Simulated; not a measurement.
All numbers below come from DFT PBE, scalar-relativistic, plane waves, PAW. All cells share a 420 eV cutoff and Γ-centred k meshes spaced at most about 0.3 Å⁻¹ (about 0.25 or finer for metals, 2π included). No spin polarisation.

All energies are static (0 K, no zero-point motion).

Two forms of Si₄Br₃ were relaxed alike.

A.

```cif
data_structure
_symmetry_space_group_name_H-M 'P-31m'
_symmetry_Int_Tables_number 162
_cell_length_a 6.7325
_cell_length_b 6.7325
_cell_length_c 13.5760
_cell_angle_alpha 90.000
_cell_angle_beta 90.000
_cell_angle_gamma 120.000
_cell_volume 532.91
loop_
_atom_site_label
_atom_site_type_symbol
_atom_site_symmetry_multiplicity
_atom_site_Wyckoff_symbol
_atom_site_fract_x
_atom_site_fract_y
_atom_site_fract_z
_atom_site_occupancy
Si1 Si 6 k 0.33337 0.33337 0.98393 1
Si2 Si 2 e 0.00000 0.00000 0.41311 1
Br1 Br 6 k 0.68878 0.00000 0.35912 1
```

B.

```cif
data_structure
_symmetry_space_group_name_H-M 'P-3m1'
_symmetry_Int_Tables_number 164
_cell_length_a 7.8602
_cell_length_b 7.8602
_cell_length_c 8.6329
_cell_angle_alpha 90.000
_cell_angle_beta 90.000
_cell_angle_gamma 120.000
_cell_volume 461.91
loop_
_atom_site_label
_atom_site_type_symbol
_atom_site_symmetry_multiplicity
_atom_site_Wyckoff_symbol
_atom_site_fract_x
_atom_site_fract_y
_atom_site_fract_z
_atom_site_occupancy
Si1 Si 6 i 0.33471 0.16735 0.95972 1
Si2 Si 2 d 0.66667 0.33333 0.04107 1
Br1 Br 6 i 0.32933 0.16466 0.69744 1
```

Task: Which would you expect to be lower, and how large is the difference?

Result: They are level within the accuracy (4 meV/atom apart, with B the lower in these runs). A has space group P-31m (No. 162), 38.1 Å³/atom and no gap on its mesh; B has space group P-3m1 (No. 164), 33.0 Å³/atom and no gap. Counting Br atoms around Si (those within 1.25 times the shortest such distance or 1.15 times the sum of covalent radii; a plus sign parts nearer from farther groups; the shortest distance is added where it is long for a bond; a slash parts the counts of unlike sites), A has Si 3/4+9 from 5.1 Å and B has Si 1/3+6 from 3.8 Å. A and B both hold Si–Si nets. Both come from invented guesses. The lowest form computed isn't among them: it has space group P-3m1 (No. 164), 28.6 Å³/atom and lies 199 meV/atom below the best shown.

For metals, differences of a few meV/atom aren't resolved. No dispersion correction is applied, so the spacing and binding between layers, chains or molecules are poorly described (P-31m, P-3m1), and this can change margins and order among such cells. Cells relaxed within their symmetry can be saddle points. Some structure types and database cells were kept out of the candidates from the start, so a known form may be missing.

The near-tie hides two quite different ways of placing the bromine. A is already segregated: bare, buckled silicene sheets alternate with Si₂Br₆ molecules. B is a single partly brominated silicene, in which most silicon atoms carry a terminal bromine and the rest are left bare, with only brominated silicon as neighbours.

Each arrangement leaves silicon's bonding incomplete. In A the sheet relies on π overlap, which is weak for silicon because its 3p orbitals overlap poorly sideways at the long Si–Si distance. In B bromination drives the sheet towards sp³, but the bare atoms keep dangling orbitals. These costs probably almost cancel, which would explain the similar energies. The missing gaps also seem to differ in origin: the π–π* crossing of silicene in A, and partly filled dangling-bond bands in B, which are prone to magnetic or structural distortion.

The form 199 meV/atom lower shows that neither of these two structures is the most stable at this composition; its bonding motif is not described here. Stability against disproportionation into bulk silicon and SiBr₄ remains untested.
